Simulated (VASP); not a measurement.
A run of VASP 6.6.1:

File INCAR:

```
SYSTEM = CrI2
PREC = Accurate
ENCUT = 520
EDIFF = 1E-6
ISMEAR = 0
SIGMA = 0.05
LREAL = .False.
LASPH = .True.
NELM = 120
ALGO = Normal
ISIF = 2
LWAVE = .False.
LCHARG = .False.
ISPIN = 2
MAGMOM = 1.68 0 0
LORBIT = 11
LMAXMIX = 4
LDAU = .True.
LDAUTYPE = 2
LDAUL = 2 -1
LDAUU = 2 0
LDAUJ = 0 0
LDAUPRINT = 1
GGA = PS
NBANDS = 24
```

File KPOINTS:

```
Automatic mesh
0
Gamma
  5 5 5
  0 0 0
```

POSCAR

```
CrI2
1.0
    2.2039073700      1.2724265100      6.6632420100
   -2.2039073700      1.2724265100      6.6632420100
    0.0000000000     -2.5448530200      6.6632420100
Cr I
1 2
Direct
    0.0000000000      0.0000000000      0.0000000000
    0.2520000000      0.2520000000      0.2520000000
    0.7480000000      0.7480000000      0.7480000000
```

Potentials or basis: VASP PAW PBE potentials, release 64 (Cr_pv, I).

Command:

```sh
$ cat potpaw_PBE.64/Cr_pv/POTCAR potpaw_PBE.64/I/POTCAR > POTCAR
$ mpirun -np 1 vasp_std > vasp.out
```

Hardware: 1 thread of AMD EPYC 7R43 64-Core Processor (Zen 3), with other jobs on the host.

**Question.** Estimate the wall time of this run.

**Answer.** It took 4.5 min on 1 thread of AMD EPYC 7R43 64-Core Processor (Zen 3), with other jobs on the host, peak memory 0.5 GiB. Counts: scf iterations 16, k points 19.
